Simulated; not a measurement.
Trial structures of Tl₂GeF₄

Tl₂GeF₄ was placed in 8 structures, borrowed from other compounds or built from prototypes, and relaxed with PBEsol and then r2SCAN+rVV10, symmetry kept. Energies are static, from a final single point; gaps are the least over its mesh and special points. Computed values alone, no measurements; non-magnetic cells, some hypothetical.

```tsv
start	ends in	volume (Å³/atom)	energy, r2SCAN+rVV10 (meV/atom)	gap, r2SCAN+rVV10 (eV)	shaken (PBEsol)
K2PdF4 type (No. 12)	C2/m	18.80	110	2.02	falls 145 meV
Li2WS4 type (No. 121)	I-42m	19.31	192	1.62	falls 182 meV
K2MgH4 type (No. 139)	I4/mmm	18.66	43	1.48	not tested
K2PdCl4 type (No. 123)	P4/mmm	19.62	118	0.20	falls 147 meV
Al2ZnS4 type (No. 82)	I-4	28.14	227	2.43	falls 189 meV
Al2ZnSe4 type (No. 6)	Pm	22.24	0	3.48	falls 27 meV
Cu2HgI4 type (No. 121)	I4/mmm	20.99	175	2.00	falls 179 meV
Cu2WS4 type (No. 111)	P-42m	21.10	209	2.15	falls 202 meV
```
Energies count from the lowest cell; the last column tells what a randomly displaced small cell does when relaxed without symmetry, which tests only the distortions that fit it.

Of the symmetric cells the lowest is the one started from Al2ZnSe4 type (No. 6), which ends in Pm (No. 6), 43 meV an atom below the next (K2MgH4 type (No. 139)). With PBEsol alone and the shaken cells counted, the lowest of the cells computed is the shaken one from Al2ZnS4 type (No. 82) (P1), about 58 meV an atom below the lowest symmetric cell, that from Al2ZnSe4 type (No. 6). Other structures, not tried here, could lie lower.

The cells shaken are PBEsol's, whose volumes can differ from those tabled by ten per cent. The falls are PBEsol's, in meV an atom on the shaken cell's own mesh; a cell that falls isn't a minimum, and its place in the table may change once it distorts.

The cells in order of energy (the first three):
- Al2ZnSe4 type (No. 6): Pm, 22.24 Å³ an atom. Tl is surrounded by 3 F at 2.31–2.63 Å; Tl is surrounded by 3 F at 2.30–2.61 Å; Ge is surrounded by 4 F at 1.83–2.15 Å; F is surrounded by 1 Ge at 1.83 Å and 2 Tl at 2.61 Å; F is surrounded by 2 Tl at 2.30–2.31 Å; F is surrounded by 2 Ge at 2.15 Å; F is surrounded by 1 Ge at 1.83 Å and 2 Tl at 2.63 Å.
- K2MgH4 type (No. 139): I4/mmm, 18.66 Å³ an atom. Tl has 1 F at 2.59 Å; Ge has 6 F at 2.18–2.21 Å; F has 2 Ge at 2.18 Å; F has 1 Ge at 2.21 Å and 1 Tl at 2.59 Å.
- K2PdF4 type (No. 12): C2/m, 18.80 Å³ an atom. Around Tl lie 6 F at 2.69–2.78 Å; around Ge lie 4 F at 2.08 Å; around F lie 1 Ge at 2.08 Å and 3 Tl at 2.69–2.78 Å.

The lowest symmetric cell:
```xyz
7
Lattice="6.1417 0.0000 -0.4326 0.0000 4.2351 0.0000 -0.4836 0.0000 6.0193" Properties=species:S:1:pos:R:3 pbc="T T T"
Tl    2.0264    2.1176    4.5143
Tl    6.1149    2.1176    0.9017
Ge    3.0463    0.0000    1.2892
F     4.8244    0.0000    1.7038
F     4.2672    2.1176    5.0673
F     3.2516    2.1176    1.6123
F     2.4949    0.0000    3.0294
```

No spin-orbit coupling is included; it can move band edges with weight on the heavy atoms by tenths of an eV.

For some runs the program warns that the potential is rough where the density is thin, which bears on the empty states there.

Wall time of the runs with 7 atoms in the input: r2SCAN+rVV10 single point (8 runs), 14 to 55 s each; r2SCAN+rVV10 relaxation (8 runs), 45 s to 6.6 min each; PBEsol relaxation (15 runs), 38 s to 9.5 min each. They ran on 4 threads of various AMD EPYC and Arm Neoverse processors. Launch command: `dft run input.yaml --threads 4 --pin off --max-ram 4608MiB --backend cpu --events-out ev --progress --plain --runs-dir out`. Each time covers all that its run computed. The hosts were shared with other jobs. The program was a development build.
